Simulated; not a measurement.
Method: DFT PBE, scalar-relativistic, plane waves, PAW. All cells share a 420 eV cutoff and Γ-centred k meshes spaced about 0.3 Å⁻¹ or finer (0.25 for metals, 2π included). No spin polarisation.

These are static total energies at zero pressure.

Compare these two cells of Cd₃Te₂, each relaxed at this level.

A.

Space group R-3m:H (No. 166). a = 4.337 Å, b = 4.337 Å, c = 26.338 Å, α = 90.00°, β = 90.00°, γ = 120.00°
```
atom  site  symmetry       x       y       z
  Cd    6c        3m  0.0000  0.0000  0.7983
  Cd    3a       -3m  0.0000  0.0000  0.0000
  Te    6c        3m  0.6667  0.3333  0.7336
```

B.

Space group P-3m1 (No. 164). a = 4.676 Å, b = 4.676 Å, c = 9.988 Å, α = 90.00°, β = 90.00°, γ = 120.00°
```json
{"atom": "Cd", "site": "2d", "symmetry": "3m.", "x": "0.3333", "y": "0.6667", "z": "0.6040"}
{"atom": "Cd", "site": "1a", "symmetry": "-3m.", "x": "0.0000", "y": "0.0000", "z": "0.0000"}
{"atom": "Te", "site": "2d", "symmetry": "3m.", "x": "0.6667", "y": "0.3333", "z": "0.7021"}
```

Question: Which is lower in energy, and by how much?

Answer: A is lower, by 12 meV/atom. A has the anti-tetradymite type, space group R-3m (No. 166), 28.6 Å³/atom and no gap on its mesh; B has space group P-3m1 (No. 164), 37.8 Å³/atom and a gap of 0.23 eV. Counting Te atoms around Cd (those within 1.25 times the shortest such distance or 1.15 times the sum of covalent radii, 1.27 where that leaves under three; the shortest distance is added where it exceeds 1.18 times the sum of covalent radii; a slash parts the counts of unlike sites), A has Cd 3/6 and B has Cd 4/6 from 4.0 Å. The denser one is the lower, and pressure would at first widen the difference. Both come from trial cells of a structure search, whose lowest cell (P-4m2, 41.1 Å³/atom) lies 59 meV/atom below the lower of the two.

For metals, differences of a few meV/atom aren't resolved. No dispersion correction is applied, so the spacing and binding between layers, chains or molecules are poorly described (P-3m1), and this can change margins and order among such cells. Spin–orbit coupling, which can matter for Te, is left out. Kohn–Sham gaps at this level usually fall short of measured ones. The missing spin–orbit coupling can work the other way here. Small gaps are read on the mesh alone, and bands can cross between its points. Cells relaxed within their symmetry can be saddle points. Some types were kept out of the candidates beforehand, so the set may lack a known form.

Time and hardware: 3 of the runs behind this (PBE cell relaxation; inputs of 5 atoms) took 83 s to 7.5 min of wall time each, on one thread of Arm Neoverse V2. Launch command: `dft run input.yaml --threads 1 --pin off --max-ram 2560MiB --backend cpu --events-out ev --progress --plain --runs-dir out`. The hosts were shared, so the times are rough. The program was a development build.
